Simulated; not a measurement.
Is this HfTi₃O₈ structure stable?

It was reached by relaxing an invented guess, and it needn't be the stable form of this composition.

Theory: DFT PBE, scalar-relativistic, plane waves, PAW. Settings of the last relaxation (12-atom cell): 420 eV, 8×8×4 k points, Gaussian smearing of 0.02 eV, no spin polarisation.

```xyz
12
Lattice="3.8583 0.0000 0.0000 0.0000 3.8583 0.0000 0.0000 0.0000 9.9375" Properties=species:S:1:pos:R:3 pbc="T T T"
Hf    1.9292    1.9292    4.9687
Ti    0.0000    0.0000    0.0000
Ti    0.0000    1.9292    2.3618
Ti    1.9292    0.0000    7.5757
O     0.0000    0.0000    1.9815
O     1.9292    1.9292    7.1551
O     0.0000    1.9292    4.3722
O     1.9292    0.0000    9.5487
O     0.0000    1.9292    0.3888
O     1.9292    0.0000    5.5653
O     0.0000    0.0000    7.9560
O     1.9292    1.9292    2.7824
```

The zero of energy is the elements' standard structures at the same level (O₂ as a molecule); no fitted shifts are applied.

Question: These tests were run: energy against the elements; phonons on a 2×2×1 q mesh. What do they show?

Answer:

| test | result |
| --- | --- |
| energy against the elements | −3.135 eV/atom |
| phonons on a 2×2×1 q mesh | imaginary modes down to 123i cm⁻¹ |

It fails one test: phonons on a 2×2×1 q mesh. So it isn't even a local minimum.

Spin–orbit coupling, which can matter for Hf, is left out. The run for the phonons used an 8×8×4 k mesh.

Wall time of the runs, where recorded: PBE single point (12 atoms), 21 s; PBE cell relaxation (2 runs, 12 atoms), 98 s to 2 min each; PBE phonon run, 83 min. They ran on 4 threads of Arm Neoverse N1. Launch command: `dft run input.yaml --threads 4 --pin off --max-ram 8192MiB --backend cpu --events-out ev --progress --plain --runs-dir out`. Each time covers all that its run computed. The hosts were shared, and the program was a development build.
